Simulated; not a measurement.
## ZrTl2F6: stable or not

The structure comes from a generated guess, relaxed at this level; another structure or a mixture of phases may lie lower.

Computed with DFT PBE, scalar-relativistic, plane waves, PAW. Settings of the last relaxation (9-atom cell): 420 eV, 6×4×4 k points, Gaussian smearing of 0.02 eV, no spin polarisation.

```
CELL_PARAMETERS angstrom
6.65230 0.00000 0.00000
-2.68293 6.24310 0.00000
-2.79601 -2.34239 5.88687
ATOMIC_POSITIONS crystal
Zr 0.00000 0.00000 0.00000
Tl 0.50522 0.78893 0.21734
Tl 0.49478 0.21107 0.78266
F 0.84214 0.13849 0.13265
F 0.15786 0.86151 0.86735
F 0.25269 0.03460 0.31076
F 0.74731 0.96540 0.68924
F 0.25360 0.31338 0.03368
F 0.74640 0.68662 0.96632
```

Energies over the elements count from the elements' standard structures at the same level (F₂ as a molecule), with no fitted energy shifts.

Question: These tests were run: energy against the elements; phonons at Γ. What do they show?

Answer:

```csv
test,result
energy against the elements,−2.928 eV/atom
phonons at Γ,lowest optical mode 30 cm⁻¹
```

It fails none of these tests. Whether a mixture of other phases lies lower isn't tested here. Phonons away from Γ weren't computed.

Spin–orbit coupling, which can matter for Tl, is left out. The run for the phonons used a 6×4×4 k mesh.

Wall-clock times, where recorded: PBE single point (9 atoms), 5.3 s; PBE cell relaxation (9 atoms), 79 s; PBE phonon run, 7.7 min. They ran on 4 threads of Arm Neoverse V2. Launch command: `dft run input.yaml --threads 4 --pin off --max-ram 8192MiB --backend cpu --events-out ev --progress --plain --runs-dir out`. This isn't a like-for-like benchmark. The hosts were shared with other jobs. The program was a development build.
